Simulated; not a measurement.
Theory: DFT PBE, scalar-relativistic, plane waves, PAW. All cells share a 420 eV cutoff and Γ-centred k meshes spaced at most about 0.3 Å⁻¹ (about 0.25 or finer for metals, 2π included). No spin polarisation.

Each guess is relaxed in cell and atoms at zero pressure, on a coarse mesh first where it starts far from rest and then on a converged one. The steps can't lower the symmetry of the start, but it can rise. Energies are static (0 K, no zero-point motion).

Two unrelaxed guesses for YZnC4N4:

Guess 1.

```
CELL_PARAMETERS angstrom
6.10086 0.00000 0.00000
0.00000 6.10086 0.00000
0.00000 0.00000 6.10086
ATOMIC_POSITIONS crystal
Y 0.00000 0.00000 0.00000
Zn 0.50000 0.50000 0.50000
C 0.19930 0.19930 0.19930
C 0.19930 0.80070 0.80070
C 0.80070 0.19930 0.80070
C 0.80070 0.80070 0.19930
N 0.31002 0.31002 0.31002
N 0.31002 0.68998 0.68998
N 0.68998 0.31002 0.68998
N 0.68998 0.68998 0.31002
```

Guess 2.

```
CELL_PARAMETERS angstrom
3.73600 -3.86873 0.00000
3.73600 3.86873 0.00000
0.00000 0.00000 7.47200
ATOMIC_POSITIONS crystal
Y 0.00000 0.00000 0.00000
Zn 0.50000 0.50000 0.50000
C 0.80070 0.80070 0.80070
C 0.19930 0.19930 0.19930
C 0.80070 0.80070 0.19930
C 0.19930 0.19930 0.80070
N 0.68998 0.68998 0.68998
N 0.31002 0.31002 0.31002
N 0.68998 0.68998 0.31002
N 0.31002 0.31002 0.68998
```

Task: Where do they end, and which end is lower?

Result: Guess 1 ends lower, by 129 meV/atom. Guess 1: P-43m at 22.7 Å³/atom → P-43m at 26.3 Å³/atom; Guess 2: Cmmm at 21.6 Å³/atom → Cmmm at 22.3 Å³/atom. The shortest distance is 1.17 Å (C–N) in the end of guess 1 and 1.17 Å (C–N) in the end of guess 2. End of guess 1. Conventional cell: a = 6.407 Å. Y is surrounded by 4 C at 2.41 Å; Zn has 4 N at 1.96 Å; around C lie 1 N at 1.17 Å and 1 Y at 2.41 Å; N has 1 C at 1.17 Å and 1 Zn at 1.96 Å. End of guess 2. Conventional cell: a = 7.007 Å, b = 7.708 Å, c = 8.269 Å. Around Y lie 4 C at 2.46 Å; Zn is surrounded by 4 N at 2.03 Å; around C lie 1 N at 1.17 Å and 1 Y at 2.46 Å; N is surrounded by 1 C at 1.17 Å and 1 Zn at 2.03 Å.

Ends held by symmetry can be saddle points. Even the lowest of the cells shown lies +0.19 eV/atom against the elements. No dispersion correction is applied, so the spacing and binding between layers, chains or molecules are poorly described (Cmmm), and this can change margins and order among such cells. Some structure types and database cells were kept out of the candidates from the start, so a known form may be missing.
